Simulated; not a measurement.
Ta2O5: relaxation step by step

Recipe of this trial structure of Ta2O5: 5-connected net, bridging atoms on its edges (P6/mmm, No. 191). Lengths were set from tabulated atomic sizes, so they are only a guess.

```xyz
7
Lattice="7.6631 0.0000 0.0000 -3.8315 6.6364 0.0000 0.0000 0.0000 4.4279" Properties=species:S:1:pos:R:3 pbc="T T T"
Ta    0.0000    4.4243    2.2140
Ta    3.8315    2.2121    2.2140
O     0.0000    4.4243    0.0000
O    -1.9158    3.3182    2.2140
O     1.9158    3.3182    2.2140
O     3.8315    0.0000    2.2140
O     3.8315    2.2121    0.0000
```

These are results of an electronic-structure code, DFT PBE, scalar-relativistic, plane waves, PAW, not measurements. Cutoff 420 eV, Gaussian smearing, Γ-centred meshes. Cell and atoms relax first on a coarse mesh and then on a converged one. In between, the cell is made exact in the group found at 0.06 Å. The steps can't lower the symmetry of their start. No spin polarisation.

Steps on the 3×3×4 mesh (7 atoms, 8 steps). The free energy counts from the last step; the plane-wave basis is renewed at times, which shifts energy and pressure.

```tsv
step	ΔF (meV/atom)	V (Å³/atom)	P (GPa)
1	1181.6	32.17	-23.53
2	594.1	28.10	-21.19
3	131.6	24.00	-12.70
4	-3.5	20.96	1.61
5	-4.1	21.21	-0.02
6	0.0	21.21	-0.43
7	-0.3	21.15	0.01
8	0.0	21.15	0.00
```

The relaxed structure, after a last relaxation on the converged mesh:

```
Ta O
1.0
     6.61938    0.00000    0.00000
    -3.30969    5.73255    0.00000
     0.00000    0.00000    3.90135
Ta O
2 5
Cartesian
  0.0000 3.8217 1.9507
  3.3097 1.9109 1.9507
  0.0000 3.8217 0.0000
  -1.6548 2.8663 1.9507
  1.6548 2.8663 1.9507
  3.3097 0.0000 1.9507
  3.3097 1.9109 0.0000
```

The symmetry stays P6/mmm (No. 191). The volume per atom shrinks by 34.3 %, from 32.2 to 21.1 Å³. The shortest distance goes from 2.21 Å (Ta–O) to 1.91 Å (Ta–O). The energy falls by about 1.2 eV/atom (the start's value is from the coarse mesh). Ta has 5 O at 1.91–1.95 Å; O on a site of symmetry -6m2 has 2 Ta at 1.95 Å; O on a site of symmetry mmm is surrounded by 2 Ta at 1.91 Å.

- Volume per atom: 21.15 Å³
- Density: 4.96 g/cm³
- Formation energy: −2.770 eV/atom
- Gap on the 6×6×8 mesh of the 7-atom cell: 2.49 eV

Energies over the elements count from the elements' standard structures at the same level (O₂ as a molecule), with no fitted energy shifts.

The last run used Gaussian smearing of 0.02 eV. These runs have no spin–orbit coupling, which can matter for Ta. Kohn–Sham gaps at this level usually fall short of measured ones. A later test with randomly moved atoms led to a structure 6 meV/atom lower, so this end is a saddle point or a shallow minimum. In all, the 3 runs took 49 s on 1 thread of AMD EPYC 7R43 64-Core Processor (Zen 3), on a shared host.
